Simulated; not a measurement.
The calculation used DFT PBE, scalar-relativistic, plane waves, PAW. Settings: cutoff 420 eV, Γ-centred meshes spaced at most about 0.3 Å⁻¹, and about 0.25 Å⁻¹ or finer for metals (2π included), Gaussian smearing. No spin polarisation in the final relaxations.

Each of these unrelaxed guesses is relaxed in cell and atoms within its symmetry. A guess keeps its type if space group and coordination stay and the shape of the cell changes little (axis ratios within about 15 %, angles within 6°); the volume may change.

1. Sn3Pb2Se5

```cif
data_structure
_symmetry_space_group_name_H-M 'Immm'
_symmetry_Int_Tables_number 71
_cell_length_a 4.3323
_cell_length_b 6.1268
_cell_length_c 21.6614
_cell_angle_alpha 90.000
_cell_angle_beta 90.000
_cell_angle_gamma 90.000
_cell_volume 574.96
loop_
_atom_site_label
_atom_site_type_symbol
_atom_site_symmetry_multiplicity
_atom_site_Wyckoff_symbol
_atom_site_fract_x
_atom_site_fract_y
_atom_site_fract_z
_atom_site_occupancy
Sn1 Sn 4 i 0.00000 0.00000 0.90000 1
Sn2 Sn 2 c 0.50000 0.50000 0.00000 1
Pb1 Pb 4 i 0.50000 0.50000 0.80000 1
Se1 Se 4 j 0.50000 0.00000 0.80000 1
Se2 Se 4 j 0.00000 0.50000 0.90000 1
Se3 Se 2 b 0.50000 0.00000 0.00000 1
```

2. GaSe5

```cif
data_structure
_symmetry_space_group_name_H-M 'P-6m2'
_symmetry_Int_Tables_number 187
_cell_length_a 3.5777
_cell_length_b 3.5777
_cell_length_c 18.0790
_cell_angle_alpha 90.000
_cell_angle_beta 90.000
_cell_angle_gamma 120.000
_cell_volume 200.40
loop_
_atom_site_label
_atom_site_type_symbol
_atom_site_symmetry_multiplicity
_atom_site_Wyckoff_symbol
_atom_site_fract_x
_atom_site_fract_y
_atom_site_fract_z
_atom_site_occupancy
Ga1 Ga 1 a 0.00000 0.00000 0.00000 1
Se1 Se 2 i 0.66667 0.33333 0.83495 1
Se2 Se 2 g 0.00000 0.00000 0.66732 1
Se3 Se 1 f 0.66667 0.33333 0.50000 1
```

3. GeB2C3

```cif
data_structure
_symmetry_space_group_name_H-M 'P4/mmm'
_symmetry_Int_Tables_number 123
_cell_length_a 2.8469
_cell_length_b 2.8469
_cell_length_c 8.6194
_cell_angle_alpha 90.000
_cell_angle_beta 90.000
_cell_angle_gamma 90.000
_cell_volume 69.86
loop_
_atom_site_label
_atom_site_type_symbol
_atom_site_symmetry_multiplicity
_atom_site_Wyckoff_symbol
_atom_site_fract_x
_atom_site_fract_y
_atom_site_fract_z
_atom_site_occupancy
Ge1 Ge 1 c 0.50000 0.50000 0.00000 1
B1 B 2 h 0.50000 0.50000 0.32482 1
C1 C 2 g 0.00000 0.00000 0.83907 1
C2 C 1 b 0.00000 0.00000 0.50000 1
```

4. Zn4Se3S

```cif
data_structure
_symmetry_space_group_name_H-M 'P-43m'
_symmetry_Int_Tables_number 215
_cell_length_a 5.5070
_cell_length_b 5.5070
_cell_length_c 5.5070
_cell_angle_alpha 90.000
_cell_angle_beta 90.000
_cell_angle_gamma 90.000
_cell_volume 167.01
loop_
_atom_site_label
_atom_site_type_symbol
_atom_site_symmetry_multiplicity
_atom_site_Wyckoff_symbol
_atom_site_fract_x
_atom_site_fract_y
_atom_site_fract_z
_atom_site_occupancy
Zn1 Zn 4 e 0.75000 0.75000 0.75000 1
Se1 Se 3 c 0.50000 0.50000 0.00000 1
S1 S 1 a 0.00000 0.00000 0.00000 1
```

Problem. Which keep their type?

Solution. Guesses 1 and 4 keep their type.

```json
{"guess": "1", "kept": "yes", "start group": "Immm", "end group": "Immm", "V start (Å³/atom)": "28.7", "V end": "28.7", "b/a and c/a, end over start": "1.00, 1.00", "nearest neighbours start": "Pb 6, Se 6, Sn 6", "nearest neighbours end": "Pb 6, Se 6, Sn 6"}
{"guess": "2", "kept": "no", "start group": "P-6m2", "end group": "P-6m2", "V start (Å³/atom)": "33.4", "V end": "22.5", "b/a and c/a, end over start": "1.00, 0.60", "nearest neighbours start": "Ga 12, Se 12", "nearest neighbours end": "Ga 6, Se 3/6"}
{"guess": "3", "kept": "no", "start group": "P4/mmm", "end group": "P4/mmm", "V start (Å³/atom)": "11.6", "V end": "8.9", "b/a and c/a, end over start": "1.00, 1.01", "nearest neighbours start": "B 9, C 9/12, Ge 10", "nearest neighbours end": "B 5, C 1/2, Ge 2"}
{"guess": "4", "kept": "yes", "start group": "P-43m", "end group": "P-43m", "V start (Å³/atom)": "20.9", "V end": "22.7", "b/a and c/a, end over start": "1.00, 1.00", "nearest neighbours start": "S 4, Se 4, Zn 4", "nearest neighbours end": "S 4, Se 4, Zn 4"}
```

Neighbours count within 15 % of an atom's shortest distance; end groups are read at 0.02 Å (0.05 Å in metals).

No dispersion correction is applied, so the spacing and binding between layers, chains or molecules are poorly described (GaSe5 P-6m2). These runs have no spin–orbit coupling, which can matter for Pb. In GaSe5 P-6m2 an odd number of electrons in the primitive cell allows no gap without spin; a larger cell or a magnetic state could open one. A magnetic state wasn't ruled out in cells without spin, among them GaSe5 P-6m2. Cells relaxed within their symmetry can be saddle points.

In counts of neighbours, a slash parts the counts of unlike sites.

Timing: 4 of the runs behind this (PBE cell relaxation; inputs of 6 to 10 atoms) took 78 s to 8.3 min of wall time each, on 1 to 4 threads of various Arm Neoverse processors. Launch command of the longest: `dft run input.yaml --threads 4 --pin off --max-ram 8192MiB --backend cpu --events-out ev --progress --plain --runs-dir out`. The hosts were shared, and the program was a development build.
